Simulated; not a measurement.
Level of theory: DFT PBE, scalar-relativistic, plane waves, PAW. All cells share a 420 eV cutoff and Γ-centred k meshes spaced about 0.3 Å⁻¹ or finer (0.25 for metals, 2π included). No spin polarisation.

Temperature and zero-point effects are left out.

Compare these two cells of NaTaO, each relaxed at this level.

A.

```
CELL_PARAMETERS angstrom
3.02585 0.00000 0.00000
-1.51292 2.62046 0.00000
0.00000 0.00000 11.41751
ATOMIC_POSITIONS crystal
Na 0.66667 0.33333 0.36141
Na 0.33333 0.66667 0.63858
Ta 0.33333 0.66667 0.10601
Ta 0.66667 0.33333 0.89399
O 0.00000 0.00000 0.21911
O 0.00000 0.00000 0.78089
```

B.

```
CELL_PARAMETERS angstrom
1.51296 0.87351 11.41511
-1.51296 0.87351 11.41511
0.00000 -1.74701 11.41511
ATOMIC_POSITIONS crystal
Na 0.71283 0.71283 0.71283
Na 0.28717 0.28717 0.28717
Ta 0.86868 0.86868 0.86868
Ta 0.13132 0.13132 0.13132
O 0.57306 0.57306 0.57306
O 0.42694 0.42694 0.42694
```

Task: Which is lower in energy, and by how much?

Result: They are level within the accuracy (under 1 meV/atom apart). A has space group P-3m1 (No. 164), 15.1 Å³/atom and no gap on its mesh; B has space group R-3m (No. 166), 15.1 Å³/atom and no gap. In A, around Na lie 3 O at 2.39 Å, 6 Na at 3.03 Å, 3 Ta at 3.40 Å and 3 Na at 3.61 Å; Ta is surrounded by 3 O at 2.17 Å, 9 Ta at 2.99–3.03 Å and 3 Na at 3.40 Å; O has 3 Ta at 2.17 Å and 3 Na at 2.39 Å. In B, Na is surrounded by 3 O at 2.39 Å, 6 Na at 3.03 Å, 3 Ta at 3.40 Å and 3 Na at 3.61 Å; Ta has 3 O at 2.17 Å, 9 Ta at 2.99–3.03 Å and 3 Na at 3.40 Å; O is surrounded by 3 Ta at 2.17 Å and 3 Na at 2.39 Å. Both come from trial cells of a structure search.

For metals, differences of a few meV/atom aren't resolved. These runs have no spin–orbit coupling, which can matter for Ta. Trial moments fell under 0.15 μB along the way in P-3m1 and R-3m; another start might hold them. Cells relaxed within their symmetry can be saddle points.

Wall times, where recorded: PBE single point (4 runs, 6 atoms), 9.7 to 20 s each on one thread; PBE cell relaxation (2 runs, 6 atoms), 77 s to 3.5 min each on one thread; PBE phonon run, 33 min on 3 threads. They ran on Arm Neoverse V1. Launch command of the longest: `dft run input.yaml --threads 3 --pin off --max-ram 7680MiB --backend cpu --events-out ev --progress --plain --runs-dir out`. The times give a sense of scale, and aren't a controlled comparison. The hosts were shared with other jobs. The program was a development build.
